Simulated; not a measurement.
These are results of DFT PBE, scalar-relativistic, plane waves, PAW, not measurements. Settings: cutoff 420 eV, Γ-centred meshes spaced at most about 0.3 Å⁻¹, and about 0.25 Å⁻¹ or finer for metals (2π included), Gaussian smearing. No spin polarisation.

Temperature and zero-point effects are left out.

Compare these two cells of TlSi₂, each relaxed at this level.

A.

```cif
data_structure
_symmetry_space_group_name_H-M 'Fd-3m:1'
_symmetry_Int_Tables_number 227
_cell_length_a 7.8782
_cell_length_b 7.8782
_cell_length_c 7.8782
_cell_angle_alpha 90.000
_cell_angle_beta 90.000
_cell_angle_gamma 90.000
_cell_volume 488.97
loop_
_atom_site_label
_atom_site_type_symbol
_atom_site_symmetry_multiplicity
_atom_site_Wyckoff_symbol
_atom_site_fract_x
_atom_site_fract_y
_atom_site_fract_z
_atom_site_occupancy
Tl1 Tl 8 a 0.50000 0.00000 0.50000 1
Si1 Si 16 d 0.12500 0.62500 0.12500 1
```

B.

```cif
data_structure
_symmetry_space_group_name_H-M 'R3m:H'
_symmetry_Int_Tables_number 160
_cell_length_a 3.8225
_cell_length_b 3.8225
_cell_length_c 17.4406
_cell_angle_alpha 90.000
_cell_angle_beta 90.000
_cell_angle_gamma 120.000
_cell_volume 220.69
loop_
_atom_site_label
_atom_site_type_symbol
_atom_site_symmetry_multiplicity
_atom_site_Wyckoff_symbol
_atom_site_fract_x
_atom_site_fract_y
_atom_site_fract_z
_atom_site_occupancy
Tl1 Tl 3 a 0.00000 0.00000 0.21131 1
Si1 Si 3 a 0.00000 0.00000 0.02132 1
Si2 Si 3 a 0.66667 0.33333 0.06676 1
```

Problem. Which form is favoured at zero pressure, and by what margin per atom?

Solution. B is lower, by 280 meV/atom. A has the cubic Laves (C15) type, space group Fd-3m (No. 227), 20.4 Å³/atom and no gap on its mesh; B has space group R3m (No. 160), 24.5 Å³/atom and no gap. Counting Si atoms around Tl (those within 1.25 times the shortest such distance or 1.15 times the sum of covalent radii; a plus sign parts nearer from farther groups; the shortest distance is added where it is long for a bond), A has Tl 12 from 3.3 Å and B has Tl 7+3 from 3.3 Å. B holds Si–Si nets (shortest 2.34 Å); in A the shortest Si–Si distance is 2.79 Å, near bonding range too. The lower one is the more open, so pressure narrows the difference. Even the lower one lies +0.24 eV/atom against the reference forms of the elements (uncorrected), so neither is stable at this level. Both come from invented guesses.

These runs have no spin–orbit coupling, which can matter for Tl. Cells relaxed within their symmetry can be saddle points.
